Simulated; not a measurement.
Method: DFT PBE, scalar-relativistic, plane waves, PAW. Settings: cutoff 420 eV, Γ-centred meshes spaced at most about 0.3 Å⁻¹, and about 0.25 Å⁻¹ or finer for metals (2π included), Gaussian smearing. No spin polarisation.

The zero of energy is the elements' standard structures at the same level; no fitted shifts are applied.

These are static total energies at zero pressure. The comparison covers the computed candidates alone. The reference form of S is held partly by dispersion forces, which this level lacks.

A search for Ti5Si2S gave 6 distinct relaxed structures. Coordination counts S or Si atoms around Ti (for each partner element, those within 1.25 times its shortest distance or 1.15 times the sum of covalent radii, where it is the nearest in units of that sum or under 1.3; a plus sign parts groups by distance over the sum of covalent radii; a slash parts the counts of unlike sites). Cells relaxed within their symmetry can be saddle points.

Problem. Which structure of Ti5Si2S came out lowest?

Solution. The one with space group I4/mcm (No. 140), reached from: a cell proposed by chemical analogy. It has a = 6.399 Å, c = 11.711 Å, 15.0 Å³/atom, no gap on the mesh. Around Ti on a site of symmetry 4/m lie 4 Si at 2.50 Å, 2 S at 2.93 Å and 8 Ti at 2.98 Å; Ti on a site of symmetry m is surrounded by 3 Si at 2.55–2.61 Å, 2 S at 2.65 Å, 1 Ti at 2.77 Å and 5 Ti at 2.98–3.12 Å; Si is surrounded by 1 Si at 2.40 Å and 8 Ti at 2.50–2.61 Å; S is surrounded by 8 Ti at 2.65 Å and 2 Ti at 2.93 Å. Its energy over the elements is −0.83 eV/atom. It lies below the elements, which doesn't yet make it stable against other compounds or structures. An observed structure of this formula, if there is one, may be missing.

```yaml
crystal:
  lattice:
    - [-3.19967, 3.19967, 5.85561]
    - [3.19967, -3.19967, 5.85561]
    - [3.19967, 3.19967, -5.85561]
  atoms:
    - { symbol: Ti, position: [0.00000, 0.00000, 0.00000] }
    - { symbol: Ti, position: [0.50000, 0.50000, 0.00000] }
    - { symbol: Ti, position: [0.51330, 0.01330, 0.82986] }
    - { symbol: Ti, position: [0.81656, 0.31655, 0.82986] }
    - { symbol: Ti, position: [0.01330, 0.18344, 0.50000] }
    - { symbol: Ti, position: [0.68344, 0.51330, 0.50000] }
    - { symbol: Ti, position: [0.98670, 0.81656, 0.50000] }
    - { symbol: Ti, position: [0.31655, 0.48670, 0.50000] }
    - { symbol: Ti, position: [0.48670, 0.98670, 0.17014] }
    - { symbol: Ti, position: [0.18344, 0.68344, 0.17014] }
    - { symbol: Si, position: [0.63260, 0.86740, 0.50000] }
    - { symbol: Si, position: [0.36740, 0.13261, 0.50000] }
    - { symbol: Si, position: [0.13261, 0.63260, 0.76521] }
    - { symbol: Si, position: [0.86740, 0.36740, 0.23479] }
    - { symbol: S, position: [0.75000, 0.75000, 0.00000] }
    - { symbol: S, position: [0.25000, 0.25000, 0.00000] }
```

Problem. How much higher is the I4/mmm structure with 16.2 Å³/atom and coordination Ti 2/1+4 (reached from: random cell)?

Solution. 0.50 eV/atom. It has no gap on its mesh.

Problem. How much higher is the P4/mmm structure with 15.2 Å³/atom and coordination Ti 6 (reached from: Al5CuW2 type (P4/mmm))?

Solution. 0.31 eV/atom. It has no gap on its mesh.

Some types were kept out of the candidates beforehand, so the set may lack a known form.
